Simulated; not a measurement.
A relaxation computed with an electronic-structure code, from input to last step.

```yaml
crystal:
  lattice:
    - [3.3519141107, 1.9352285142, 7.7501459066]
    - [-3.3519141107, 1.9352285142, 7.7501459066]
    - [0.0, -3.8704570282, 7.7501459066]
  atoms:
    - { symbol: Na, position: [0.0, 0.0, 0.0] }
    - { symbol: Na, position: [0.5, 0.5, 0.5] }
    - { symbol: Sr, position: [0.25, 0.25, 0.25] }
    - { symbol: Sr, position: [0.75, 0.75, 0.75] }
    - { symbol: Br, position: [0.512, 0.988, 0.25] }
    - { symbol: Br, position: [0.25, 0.512, 0.988] }
    - { symbol: Br, position: [0.988, 0.25, 0.512] }
    - { symbol: Br, position: [0.488, 0.012, 0.75] }
    - { symbol: Br, position: [0.75, 0.488, 0.012] }
    - { symbol: Br, position: [0.012, 0.75, 0.488] }
basis:
  ecutwfc: 420
kpoints:
  mp_grid: { grid: [3, 3, 3] }
hamiltonian:
  xc: pbe
scf:
  occupations: { method: gaussian, width: 0.1 }
  lower_state_search: "off"
output:
  forces: true
  stress: true
  eigenvalues: true
relax:
  adjacent_minimum: "off"
  f_tol: 0.04
  max_steps: 70
  cell: { stress_tol: 0.4 }
```

```bash
dft run input.yaml --threads 1 --pin off --max-ram 2560MiB --backend cpu --events-out ev --progress --plain --runs-dir out
```

Computed with an electronic-structure code, DFT PBE, scalar-relativistic, plane waves, PAW.

Of 10 frames 10 are shown, positions in Å and forces in eV/Å; the SCF threshold varies from step to step. Steps run on the plane waves of an earlier cell, with a Pulay correction in the pressure. The basis is chosen afresh for the last frame, the zero of the energies, and at times for earlier ones too; energy and pressure can step there, also at an unchanged geometry. Here that happened at step 10 (-4 meV/atom, 0.2 GPa); frames between the last choice of the basis and such a step carry an error that grows, as the cell changes, to that size.

```xyz
10
Lattice="3.3519 1.9352 7.7501 -3.3519 1.9352 7.7501 0.0000 -3.8705 7.7501" Properties=species:S:1:pos:R:3:forces:R:3 pbc="T T T" step=1 free_energy_over_end_meV_per_atom=8282.95 pressure_GPa=81.78
Na    0.0000    0.0000    0.0000    0.0000    0.0000    0.0000
Na    0.0000    0.0000   11.6252    0.0000    0.0000    0.0000
Sr    0.0000    0.0000    5.8126    0.0000    0.0000    0.0000
Sr    0.0000    0.0000   17.4378    0.0000    0.0000    0.0000
Br   -1.5955    1.9352   13.5628   43.8316    0.0000    0.0000
Br   -0.8782   -2.3494   13.5628  -21.9158   37.9592    0.0000
Br    2.4737    0.4141   13.5628  -21.9158  -37.9592    0.0000
Br    1.5955   -1.9352    9.6877  -43.8316    0.0000    0.0000
Br    0.8782    2.3494    9.6877   21.9158  -37.9592    0.0000
Br   -2.4737   -0.4141    9.6877   21.9158   37.9592    0.0000
10
Lattice="3.4295 1.9800 7.7467 -3.4295 1.9800 7.7467 0.0000 -3.9600 7.7467" Properties=species:S:1:pos:R:3:forces:R:3 pbc="T T T" step=2 free_energy_over_end_meV_per_atom=3707.22 pressure_GPa=44.33
Na    0.0000    0.0000    0.0000    0.0000    0.0000    0.0000
Na    0.0000    0.0000   11.6201    0.0000    0.0000    0.0000
Sr    0.0000    0.0000    5.8100    0.0000    0.0000    0.0000
Sr    0.0000    0.0000   17.4301    0.0000    0.0000    0.0000
Br   -1.4333    1.9800   13.5568   21.9455    0.0000    0.0000
Br   -0.9981   -2.2313   13.5568  -10.9727   19.0053    0.0000
Br    2.4314    0.2513   13.5568  -10.9727  -19.0053    0.0000
Br    1.4333   -1.9800    9.6834  -21.9455    0.0000    0.0000
Br    0.9981    2.2313    9.6834   10.9727  -19.0053    0.0000
Br   -2.4314   -0.2513    9.6834   10.9727   19.0053    0.0000
10
Lattice="3.5921 2.0739 7.6839 -3.5921 2.0739 7.6839 0.0000 -4.1478 7.6839" Properties=species:S:1:pos:R:3:forces:R:3 pbc="T T T" step=3 free_energy_over_end_meV_per_atom=1392.06 pressure_GPa=19.92
Na    0.0000    0.0000    0.0000    0.0000    0.0000    0.0000
Na    0.0000    0.0000   11.5259    0.0000    0.0000    0.0000
Sr    0.0000    0.0000    5.7629    0.0000    0.0000    0.0000
Sr    0.0000    0.0000   17.2888    0.0000    0.0000    0.0000
Br   -1.3424    2.0739   13.4469    9.7736    0.0000    0.0000
Br   -1.1249   -2.1995   13.4469   -4.8868    8.4642    0.0000
Br    2.4673    0.1256   13.4469   -4.8868   -8.4642    0.0000
Br    1.3424   -2.0739    9.6049   -9.7736    0.0000    0.0000
Br    1.1249    2.1995    9.6049    4.8868   -8.4642    0.0000
Br   -2.4673   -0.1256    9.6049    4.8868    8.4642    0.0000
10
Lattice="3.7583 2.1699 7.4292 -3.7583 2.1699 7.4292 0.0000 -4.3397 7.4292" Properties=species:S:1:pos:R:3:forces:R:3 pbc="T T T" step=4 free_energy_over_end_meV_per_atom=467.08 pressure_GPa=8.05
Na    0.0000    0.0000    0.0000    0.0000    0.0000    0.0000
Na    0.0000    0.0000   11.1439    0.0000    0.0000    0.0000
Sr    0.0000    0.0000    5.5719    0.0000    0.0000    0.0000
Sr    0.0000    0.0000   16.7158    0.0000    0.0000    0.0000
Br   -1.2761    2.1699   13.0012    4.1174    0.0000    0.0000
Br   -1.2411   -2.1901   13.0012   -2.0587    3.5658    0.0000
Br    2.5172    0.0202   13.0012   -2.0587   -3.5658    0.0000
Br    1.2761   -2.1699    9.2866   -4.1174    0.0000    0.0000
Br    1.2411    2.1901    9.2866    2.0587   -3.5658    0.0000
Br   -2.5172   -0.0202    9.2866    2.0587    3.5658    0.0000
10
Lattice="3.8782 2.2391 7.0516 -3.8782 2.2391 7.0516 0.0000 -4.4781 7.0516" Properties=species:S:1:pos:R:3:forces:R:3 pbc="T T T" step=5 free_energy_over_end_meV_per_atom=150.92 pressure_GPa=2.86
Na    0.0000    0.0000    0.0000    0.0000    0.0000    0.0000
Na    0.0000    0.0000   10.5774    0.0000    0.0000    0.0000
Sr    0.0000    0.0000    5.2887    0.0000    0.0000    0.0000
Sr    0.0000    0.0000   15.8661    0.0000    0.0000    0.0000
Br   -1.2091    2.2391   12.3403    1.7365    0.0000    0.0000
Br   -1.3345   -2.1667   12.3403   -0.8682    1.5038    0.0000
Br    2.5436   -0.0724   12.3403   -0.8682   -1.5038    0.0000
Br    1.2091   -2.2391    8.8145   -1.7365    0.0000    0.0000
Br    1.3345    2.1667    8.8145    0.8682   -1.5038    0.0000
Br   -2.5436    0.0724    8.8145    0.8682    1.5038    0.0000
10
Lattice="3.9347 2.2717 6.6745 -3.9347 2.2717 6.6745 0.0000 -4.5434 6.6745" Properties=species:S:1:pos:R:3:forces:R:3 pbc="T T T" step=6 free_energy_over_end_meV_per_atom=46.00 pressure_GPa=0.62
Na    0.0000    0.0000    0.0000    0.0000    0.0000    0.0000
Na    0.0000    0.0000   10.0117    0.0000    0.0000    0.0000
Sr    0.0000    0.0000    5.0059    0.0000    0.0000    0.0000
Sr    0.0000    0.0000   15.0176    0.0000    0.0000    0.0000
Br   -1.1254    2.2717   11.6803    0.7031    0.0000    0.0000
Br   -1.4047   -2.1105   11.6803   -0.3515    0.6089    0.0000
Br    2.5300   -0.1612   11.6803   -0.3515   -0.6089    0.0000
Br    1.1254   -2.2717    8.3431   -0.7031    0.0000    0.0000
Br    1.4047    2.1105    8.3431    0.3515   -0.6089    0.0000
Br   -2.5300    0.1612    8.3431    0.3515    0.6089    0.0000
10
Lattice="3.9265 2.2669 6.2964 -3.9265 2.2669 6.2964 0.0000 -4.5339 6.2964" Properties=species:S:1:pos:R:3:forces:R:3 pbc="T T T" step=7 free_energy_over_end_meV_per_atom=10.26 pressure_GPa=0.19
Na    0.0000    0.0000    0.0000    0.0000    0.0000    0.0000
Na    0.0000    0.0000    9.4446    0.0000    0.0000    0.0000
Sr    0.0000    0.0000    4.7223    0.0000    0.0000    0.0000
Sr    0.0000    0.0000   14.1669    0.0000    0.0000    0.0000
Br   -1.0246    2.2669   11.0187    0.2430    0.0000    0.0000
Br   -1.4510   -2.0208   11.0187   -0.1215    0.2105    0.0000
Br    2.4755   -0.2462   11.0187   -0.1215   -0.2105    0.0000
Br    1.0246   -2.2669    7.8705   -0.2430    0.0000    0.0000
Br    1.4510    2.0208    7.8705    0.1215   -0.2105    0.0000
Br   -2.4755    0.2462    7.8705    0.1215    0.2105    0.0000
10
Lattice="3.9122 2.2587 6.0852 -3.9122 2.2587 6.0852 0.0000 -4.5174 6.0852" Properties=species:S:1:pos:R:3:forces:R:3 pbc="T T T" step=8 free_energy_over_end_meV_per_atom=4.87 pressure_GPa=0.35
Na    0.0000    0.0000    0.0000    0.0000    0.0000    0.0000
Na    0.0000    0.0000    9.1277    0.0000    0.0000    0.0000
Sr    0.0000    0.0000    4.5639    0.0000    0.0000    0.0000
Sr    0.0000    0.0000   13.6916    0.0000    0.0000    0.0000
Br   -0.9637    2.2587   10.6490    0.0542    0.0000    0.0000
Br   -1.4743   -1.9639   10.6490   -0.0271    0.0469    0.0000
Br    2.4380   -0.2948   10.6490   -0.0271   -0.0469    0.0000
Br    0.9637   -2.2587    7.6064   -0.0542    0.0000    0.0000
Br    1.4743    1.9639    7.6064    0.0271   -0.0469    0.0000
Br   -2.4380    0.2948    7.6064    0.0271    0.0469    0.0000
10
Lattice="3.9271 2.2673 6.1212 -3.9271 2.2673 6.1212 0.0000 -4.5347 6.1212" Properties=species:S:1:pos:R:3:forces:R:3 pbc="T T T" step=9 free_energy_over_end_meV_per_atom=4.49 pressure_GPa=-0.01
Na    0.0000    0.0000    0.0000    0.0000    0.0000    0.0000
Na    0.0000    0.0000    9.1818    0.0000    0.0000    0.0000
Sr    0.0000    0.0000    4.5909    0.0000    0.0000    0.0000
Sr    0.0000    0.0000   13.7727    0.0000    0.0000    0.0000
Br   -0.9646    2.2673   10.7121    0.0122    0.0000    0.0000
Br   -1.4812   -1.9691   10.7121   -0.0061    0.0105    0.0000
Br    2.4459   -0.2983   10.7121   -0.0061   -0.0105    0.0000
Br    0.9646   -2.2673    7.6515   -0.0122    0.0000    0.0000
Br    1.4812    1.9691    7.6515    0.0061   -0.0105    0.0000
Br   -2.4459    0.2983    7.6515    0.0061    0.0105    0.0000
10
Lattice="3.9271 2.2673 6.1212 -3.9271 2.2673 6.1212 0.0000 -4.5347 6.1212" Properties=species:S:1:pos:R:3:forces:R:3 pbc="T T T" step=10 free_energy_over_end_meV_per_atom=0.00 pressure_GPa=0.21
Na    0.0000    0.0000    0.0000    0.0000    0.0000    0.0000
Na    0.0000    0.0000    9.1818    0.0000    0.0000    0.0000
Sr    0.0000    0.0000    4.5909    0.0000    0.0000    0.0000
Sr    0.0000    0.0000   13.7727    0.0000    0.0000    0.0000
Br   -0.9646    2.2673   10.7121    0.0117    0.0000    0.0000
Br   -1.4812   -1.9691   10.7121   -0.0059    0.0102    0.0000
Br    2.4459   -0.2983   10.7121   -0.0059   -0.0102    0.0000
Br    0.9646   -2.2673    7.6515   -0.0117    0.0000    0.0000
Br    1.4812    1.9691    7.6515    0.0059   -0.0102    0.0000
Br   -2.4459    0.2983    7.6515    0.0059    0.0102    0.0000
```

The start puts this composition into another compound's structure type, which needn't suit it. At the end the space group is R-3c (tolerance 0.05 Å).

It took 81 s on 1 thread of Arm Neoverse V1, with other jobs on the host, peak memory 0.56 GiB.

The k mesh is coarse.